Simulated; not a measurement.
Input and output of a single-point calculation on a free-standing puckered monolayer of AsSb (a PAW code, r2SCAN). The cell was relaxed with r2SCAN and then strained (uniaxial -2.0 % along x, other directions held), with the atoms relaxed again with r2SCAN; k points keep the names of the unstrained zone.

```yaml
crystal:
  lattice:
    - [4.8146588926, 0.0, 0.0]
    - [0.0, 3.9448011855, 0.0]
    - [0.0, 0.0, 28.6240584356]
  atoms:
    - { symbol: As, position: [0.045369055, 0.0, 0.3738099532] }
    - { symbol: Sb, position: [0.4198120188, 0.5, 0.3802263606] }
    - { symbol: Sb, position: [0.5801879812, 0.5, 0.2835509316] }
    - { symbol: As, position: [0.954630945, 0.0, 0.289967339] }
  periodic: [true, true, false]
kpoints:
  mp_grid: { grid: [6, 6, 1] }
  band_path:
    path:
      - [0.0, 0.0, 0.0]
      - [0.5, 0.0, 0.0]
      - [0.5, 0.5, 0.0]
      - [0.0, 0.5, 0.0]
      - [0.4, 0.0, 0.0]
      - [0.384115, 0.0, 0.0]
    npoints: 1
hamiltonian:
  xc: r2scan
scf:
  occupations: { method: fixed }
  n_extra_bands: 5
output:
  forces: true
  stress: true
  eigenvalues: true
  write_density: true
  write_potential: true
  elf: true
  volumetric_format: npy
```

In the abridged output below, numbers in square brackets stand for lines, or ends of lines, that were taken out.
```
scf.n_extra_bands = 5 over 30 filled bands (N_el = 60.0): the run solves 35 bands
Pseudopotential: As, paw, valence charge 15, recommended cutoff 500 eV (meta_gga)
Pseudopotential: Sb, paw, valence charge 15, recommended cutoff 500 eV (meta_gga)
Functional definition: r2SCAN
Crystal: 4 atoms, lattice volume = 543.653 Å³
Basis set: ecut = 500 eV, 13779 PW (Γ)
Symmetry: 4 space group operations
Space group: P2/m (ITA 10)
k-points: 16 of 36
WARN: The output density's exchange-correlation potential varies sharply where the density is thin. Do not read a vacuum level from v_tot or v_xc, or from such a field of the output density. […]
Free energy (F): -22727.114585 eV
[1]
--- Forces (eV/Å), atoms counted from 1 ---
  atom   1  As      0.00093      0.00000      0.00101
  atom   2  Sb      0.00016      0.00000      0.00043
  atom   3  Sb    -0.00016      0.00000    -0.00043
  atom   4  As    -0.00093      0.00000    -0.00101
--- 2D stress c σ (N/m, compression-positive) ---
[2]
--- Band table (eV; the first three rows and the last of 16) ---
[3]
```

The rows of the band table are 0: (0, 0, 0) = Γ, 1: (0, 1/6, 0), 2: (0, 1/3, 0), 15: (-1/2, -1/2, 0) = S.

**Question.** What stood in the gaps? They hold the stress, the Fermi energy and the band table.

**Answer.**
```
[1]
Fermi energy:    -4.504950 eV
[2]
        0.348765       0.000000       0.000000
        0.000000       0.413385       0.000000
        0.000000       0.000000       0.000000
  P = ½ c Tr σ = 0.3811 N/m
[3]
  k-point 0: bands = […, -8.9865, -8.2029, -7.4222, -6.2000, -5.7780, -4.7226, -3.7480, -2.2872, -1.8148 (-1.8148°), -1.2016, …]
  k-point 1: bands = […, -8.8101, -7.9843, -7.8723, -6.3048, -6.0450, -4.9467, -3.4986, -2.3681, -1.3945 (-1.3945°), -0.9433, …]
  k-point 2: bands = […, -8.4685, -7.8411, -7.4434, -6.4592, -6.0204, -5.5769, -3.4949, -2.8700, -2.4621, -2.1423, …]
  k-point 15: bands = […, -9.3190, -9.0210, -8.5444, -8.1471, -6.3888, -5.8154, -1.9968, -1.8903, -0.1870, 0.1763, …]
```
The trailing digits, and the zero of the energies, depend on the potentials and thresholds.

With r2SCAN the valence top lies at Γ–X (0.77 of the way from Γ) and the conduction bottom at Γ, 0.58 eV higher; the smallest vertical gap, at Γ–X (0.77 of the way from Γ), is 0.75 eV. Edges are sought over the mesh and the listed points. The mean in-plane stress is +0.38 N/m (compression positive), so r2SCAN would enlarge the cell's area.

Run as `dft run input.yaml --threads 4 --pin off --max-ram 5529MiB --backend cpu --events-out ev --progress --plain --runs-dir out`. It took 16 s on 4 threads of Arm Neoverse V2, with other jobs on the host; peak host memory 1.9 GiB.

These are computed values for a spin-unpolarised cell that may be hypothetical; none is a measurement.

Spin-orbit coupling is left out, which matters wherever the heavy atoms make up the band edges.
